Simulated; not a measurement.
NiPdF₆: relaxation

Input:

```yaml
crystal:
  lattice:
    - [2.42739355, 4.20436295, 0.0]
    - [-2.42739355, 4.20436295, 0.0]
    - [0.0, -2.80290864, 4.38035392]
  atoms:
    - { symbol: F, position: [0.244, 0.624, 0.775] }
    - { symbol: F, position: [0.907, 0.244, 0.775] }
    - { symbol: F, position: [0.624, 0.907, 0.775] }
    - { symbol: F, position: [0.756, 0.376, 0.225] }
    - { symbol: F, position: [0.093, 0.756, 0.225] }
    - { symbol: F, position: [0.376, 0.093, 0.225] }
    - { symbol: Ni, position: [0.5, 0.5, 0.5], spin: 2.0 }
    - { symbol: Pd, position: [0.0, 0.0, 0.0], spin: 1.0 }
kpoints:
  mp_grid: { grid: [5, 5, 5], shift: [0, 0, 0] }
magnetization:
  spin_polarized: true
scf:
  occupations: { method: fermi_dirac }
  lower_state_search: "off"
hamiltonian:
  pseudopotentials: { kind: paw }
  xc: lda
basis:
  ecutwfc: 420
  fft_grid_basis: typed
relax:
  max_steps: 40
  cell: { p_target: 20.0 }
  f_tol: 0.03
output:
  forces: true
  stress: true
  eigenvalues: true
  bader: true
  populations: true
  elf: true
  write_potential: true
  volumetric_format: npy
  dos:
    e_range: [-12, 8]
    de: 0.05
    projected: { site_lists: { F: [F], Ni: [Ni], Pd: [Pd] } }
  write_density: true
checkpoint:
  read: saved_state
```

Run with:

```bash
dft run input.yaml --threads 2 --pin off --max-ram 4096MiB --backend cpu --events-out ev --progress --plain --runs-dir out
```

Origin of the cell: a known structure type with other elements, at an estimated volume, so it need not be a known compound.

The smearing width isn't typed, so it takes its default of 0.1 eV.

The saved state is a converged single point of the same cell, with its larger moments on Ni7 up.

Steps («new basis» is an SCF on plane waves selected anew at the same cell):

```
step  ΔH (meV/atom)  max force component (eV/Å)  P (GPa)  volume (Å³)  SCF iterations   step was
   1            0.0                       2.638    13.71        89.41              12   accepted
   2         -259.1                       1.430    17.81        78.51              10   accepted
   3         -314.8                       0.724    27.85        70.16              10   accepted
   4         -335.3                       0.088    15.06        75.67              10   accepted
   5         -340.9                       0.075    19.36        74.10              11   accepted
   6         -341.9                       0.024    20.27        73.66               7   accepted
   7         -341.9                       0.004    20.12        73.68               7   accepted
   8         -341.8                       0.002    20.01        73.75               7   accepted
   9         -335.8                       0.004    18.76        73.75               9  new basis
  10         -336.6                       0.002    20.08        73.27               8   accepted
  11         -336.5                       0.000    20.00        73.29               5   accepted
  12         -336.0                       0.000    19.92        73.29               7  new basis
  13         -336.0                       0.000    20.00        73.26               6   accepted
  14         -336.0                       0.000    19.99        73.26               5  new basis
```

Before:

Space group R-3 (No. 148); the run's cell has a = 4.855 Å, b = 4.855 Å, c = 5.200 Å, α = 117.83°, β = 117.83°, γ = 60.00°. Shortest distances: F–Pd 1.80 Å, F–Ni 2.01 Å, F–F 2.48 Å, Ni–Pd 3.56 Å.

The relaxed structure.

Space group R-3 (No. 148); the run's cell has a = 4.457 Å, b = 4.457 Å, c = 4.975 Å, α = 116.61°, β = 116.61°, γ = 60.00°. Shortest distances: F–Ni 1.84 Å, F–Pd 1.90 Å, F–F 2.40 Å, Ni–Pd 3.34 Å.

```yaml
crystal:
  lattice:
    - [2.22863, 3.86010, 0.00000]
    - [-2.22863, 3.86010, 0.00000]
    - [0.00000, -2.57340, 4.25818]
  atoms:
    - { symbol: F, position: [0.25526, 0.55574, 0.74604] }
    - { symbol: F, position: [0.93504, 0.25526, 0.74604] }
    - { symbol: F, position: [0.55574, 0.93504, 0.74604] }
    - { symbol: F, position: [0.74474, 0.44426, 0.25396] }
    - { symbol: F, position: [0.06496, 0.74474, 0.25396] }
    - { symbol: F, position: [0.44426, 0.06496, 0.25396] }
    - { symbol: Ni, position: [0.50000, 0.50000, 0.50000] }
    - { symbol: Pd, position: [0.00000, 0.00000, 0.00000] }
```

| Quantity | Value |
| --- | --- |
| Enthalpy lowered by | 336.0 meV/atom |
| Volume change | -18.06 % |
| Final pressure | 19.99 GPa |
| Relaxation steps listed | 14 |
| Gap on the mesh | 0.69 eV |
| Site moments at the end (small spheres, which read low) | Ni7 +1.4 μB |
| Total moment | 1.97 μB |

Caveats: the magnetic state was chosen at the start cell and may not be the lowest after relaxing; the relaxation held the start's symmetry, so the end may be a saddle point.

It ran for 74 s on 2 threads of Intel(R) Xeon(R) Platinum 8559C (Emerald Rapids), on a shared host, peak memory 0.52 GiB, from a saved density.
